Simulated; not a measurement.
Theory: DFT PBE, scalar-relativistic, plane waves, PAW. Settings of the last relaxation (8-atom cell): 420 eV, 6×6×10 k points, Gaussian smearing of 0.02 eV, no spin polarisation.

Formation energies are uncorrected and refer to the elements' standard structures at the same level (O₂ as a molecule).

**Question.** Find a candidate orthorhombic semiconductor made of Mg, O and Zn, with a gap near 1.2 eV, a formation energy near −1.63 eV/atom and a density near 5.89 g/cm³, in a cell of 8 atoms.

**Answer.** MgZn3O4, space group Cmmm (No. 65). Mg is surrounded by 6 O at 2.14 Å; Zn on a site of symmetry 2/m is surrounded by 6 O at 2.16 Å; Zn on a site of symmetry mmm has 6 O at 2.17–2.18 Å; around O on a site of symmetry 2mm lie 2 Mg at 2.14 Å and 4 Zn at 2.16–2.18 Å; 1 more site not described.

```yaml
crystal:
  lattice:
    - [3.04609, -4.30994, 0.00000]
    - [3.04609, 4.30994, 0.00000]
    - [0.00000, 0.00000, 3.05403]
  atoms:
    - { symbol: Mg, position: [0.50000, 0.50000, 0.50000] }
    - { symbol: Zn, position: [0.00000, 0.50000, 0.00000] }
    - { symbol: Zn, position: [0.00000, 0.00000, 0.50000] }
    - { symbol: Zn, position: [0.50000, 0.00000, 0.00000] }
    - { symbol: O, position: [0.74503, 0.74503, 0.00000] }
    - { symbol: O, position: [0.74800, 0.25200, 0.50000] }
    - { symbol: O, position: [0.25200, 0.74800, 0.50000] }
    - { symbol: O, position: [0.25497, 0.25497, 0.00000] }
```

The volume per atom is 10.02 Å³ and the density is 5.89 g/cm³. The energy over the elements is −1.627 eV/atom and the gap on the 6×6×10 mesh of the 8-atom cell is 1.19 eV.

The structure comes from a generated guess, relaxed at this level; another structure or a mixture of phases may lie lower. Other answers may fit too; this one was computed.

Kohn–Sham gaps at this level usually fall short of measured ones. Symmetry constrained the relaxation, so the result can be a saddle point. Another cell of MgZn3O4 relaxed alike, in P-43m, lies 90 meV/atom lower, so this cell isn't the stable form at this level.

Wall times with 8 atoms in the input, where recorded: PBE single point, 3.4 s; PBE cell relaxation (3 runs), 15 to 26 s each. They ran on one thread of Intel Xeon 6975P-C (Granite Rapids). Launch command: `dft run input.yaml --threads 1 --pin off --max-ram 2560MiB --backend cpu --events-out ev --progress --plain --runs-dir out`. This isn't a like-for-like benchmark. The hosts were shared, and the program was a development build.
